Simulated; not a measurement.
## Computed properties of SbAs

```
Sb As
1.0
     0.00000    2.92381    2.92381
     2.92381    0.00000    2.92381
     2.92381    2.92381    0.00000
Sb As
1 1
Direct
  0.00000 0.00000 0.00000
  0.50000 0.50000 0.50000
```

Atoms are numbered in the order listed.

The conventional cell has a = 5.848 Å, b = 5.848 Å, c = 5.848 Å, α = 90.00°, β = 90.00°, γ = 90.00°. Around Sb (atom 1) lie 6 As at 2.92 Å. As (atom 2) is surrounded by 6 Sb at 2.92 Å.

The cell was built from the rocksalt type and relaxed in the same program, and has space group Fm-3m; it needn't be a known or the stable phase.

Spin–orbit coupling is left out, though it moves levels of the heavy atoms by tenths of an eV or more.

Levels of theory: DFT, PBE, all-electron LAPW, scalar-relativistic; DFT, PBE, PAW with the program's default frozen-core files, scalar-relativistic.

For LAPW: a Γ-centred 11×11×11 k mesh, Fermi–Dirac smearing of 0.05 eV, basis error target 1 meV/atom, no spin polarisation. PAW takes a cutoff of 420 eV at this cell. The runs share mesh, smearing and spin set-up. Values come from LAPW unless marked.

```json
{"Volume per atom": "24.99 Å³", "Pressure at this cell": "0.2 kbar"}
```

Question: Predict this quantity. Band gap.

Answer: None at this level of theory (metallic, semimetallic, or a small gap that the functional closes).

Question: Löwdin charges (with 0.07 e of the cell spilling out of the atomic basis, so their sizes and signs hang on that basis): what does the calculation give?

Answer: Sb1 0.33, As2 -0.26 e.

Question: Predict this quantity. Density of states at the Fermi level (0.2 eV bin).

Answer: 0.10 states/eV per cell.

Question: Predict this quantity. Bader charges (from the PAW run).

Answer: Sb1 +0.44, As2 -0.44 e.

Timing: of two timed runs behind this (inputs of 2 atoms), the shorter needed 13 s of wall time and the longer 19 s, on one thread (processor not recorded). The program was a development build.
